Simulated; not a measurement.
# NaCoO$_{2}$, a known structure type with other elements, at an estimated volume

```
CELL_PARAMETERS angstrom
0.00000 5.16958 0.00000
2.98466 0.00000 0.00000
0.00000 -1.72319 5.43617
ATOMIC_POSITIONS crystal
Co 0.00000 0.50000 0.50000
Co 0.50000 0.00000 0.50000
Na 0.00000 0.00000 0.00000
Na 0.50000 0.50000 0.00000
O 0.23500 0.00000 0.70500
O 0.73500 0.50000 0.70500
O 0.26500 0.50000 0.29500
O 0.76500 0.00000 0.29500
```

The numbers come from plane-wave PAW DFT: PBE, collinear spin, 420 eV, 4×6×4 Γ-centred k points, fermi-dirac occupations (width 0.0194 eV). Nothing was relaxed.

The state carries no moments; the state need not be the lowest.

- Electronic structure: The gap is 0.75 eV, direct at the points sampled.
- Band edges: Within 0.7 eV of the edges, the states project mainly on Co d (86 %) and O p (14 %) below the gap and on Co d (64 %) and O p (31 %) above it.
- Formation energy: -1.21 eV an atom against the elements' usual phases (free molecules for gases, crystals otherwise, with no correction for O₂ or N₂), so it is bound against them; other compounds may still compete. Relaxing would lower it.
- Forces: The largest is on O5 (and as large on other atoms): 1.91 eV/Å, components (0.00, 0.00, -1.91). It makes 57° with the line to a nearest neighbour, Co2 at 2.05 Å.

Origin: a known structure type with other elements, at an estimated volume, so it need not be a known compound. Caveats: atoms or cell far from equilibrium.

Cost: the run behind this (8 atoms in its input) took 76 s of wall time on one thread (processor not recorded). The command was `dft run input.yaml --threads 1 --pin off --max-ram 2560MiB --backend cpu --events-out ev --progress --plain --runs-dir out`. The program was a development build.
